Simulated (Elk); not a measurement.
Band table of Be (bcc type)

```
cell (Å)
  -1.2298 1.2298 1.2298
  1.2298 -1.2298 1.2298
  1.2298 1.2298 -1.2298
atom  nuclear charge  fractional position
  1  4.00  0.0000 0.0000 0.0000
```

This is a prototype cell at a chosen volume, and whether it is the ground state is a separate question.

All numbers are PBE results (scalar-relativistic) from Elk 11.2.3 (with local patches), with a Γ-centred 22×22×22 k mesh, Fermi–Dirac smearing of 0.054 eV, R·Kmax = 7.5, lmax = 8, sphere radii Be 1.91 bohr, no spin polarisation. Methods: all-electron APW+lo with Dirac cores.

Elk's basis wasn't converged run by run.

Path points, in fractions of the reciprocal vectors: Γ (0.000, 0.000, 0.000), H (0.500, -0.500, 0.500), N (0.000, 0.000, 0.500), P (0.250, 0.250, 0.250). The distance column jumps between branches of the path. Levels in eV from the Fermi level; bands 1 to 3, counted from the lowest band of the run. The gap is zero.

```
# k(1/Å) point b1 b2 b3
0.000 Γ -12.55 20.30 20.30
0.255 - -12.37 19.59 19.59
0.511 - -11.83 17.66 17.66
0.766 - -10.92 15.06 15.06
1.022 - -9.64 12.39 12.39
1.277 - -7.98 9.96 9.96
1.533 - -5.92 7.91 7.91
1.788 - -3.47 6.28 6.28
2.044 - -0.66 5.12 5.12
2.299 - 2.33 4.41 4.41
2.555 H 4.18 4.18 4.18
2.813 - 2.81 3.70 4.42
3.071 - 0.52 2.77 5.13
3.329 - -1.57 1.91 6.31
3.587 - -3.24 1.27 7.93
3.845 - -4.45 0.87 9.88
4.103 - -5.18 0.65 11.86
4.361 N -5.42 0.59 12.86
4.619 - -6.37 1.99 13.09
4.877 - -8.06 5.02 13.78
5.135 - -9.64 8.77 14.90
5.393 - -10.90 12.88 16.39
5.651 - -11.82 16.78 18.09
5.909 - -12.36 19.45 19.62
6.167 Γ -12.55 20.30 20.30
6.427 - -12.36 19.39 19.86
6.688 - -11.80 17.40 18.20
6.948 - -10.87 15.26 15.26
7.208 - -9.57 11.86 11.86
7.469 - -7.90 8.61 8.61
7.729 - -5.86 5.75 5.75
7.989 - -3.46 3.34 3.34
8.249 - -0.77 1.42 1.42
8.379 P 0.64 0.64 0.64
8.510 - -0.01 -0.01 2.06
8.770 - -0.94 -0.94 4.54
9.030 - -1.37 -1.37 5.82
9.290 - -1.31 -1.31 6.00
9.551 - -0.76 -0.76 5.67
9.811 - 0.24 0.24 5.16
10.071 - 1.66 1.66 4.66
10.332 - 3.26 3.26 4.31
10.592 H 4.18 4.18 4.18
12.804 P 0.64 0.64 0.64
12.932 - -0.51 0.64 1.92
13.187 - -2.45 0.63 4.82
13.443 - -3.90 0.62 8.19
13.698 - -4.87 0.60 11.92
13.954 - -5.36 0.59 12.76
14.081 N -5.42 0.59 12.86
```

The Elk run behind this took 11 s on one thread of Arm Neoverse V1. Launch command: `OMP_NUM_THREADS=1 elk`. The host was shared, so the time is rough.
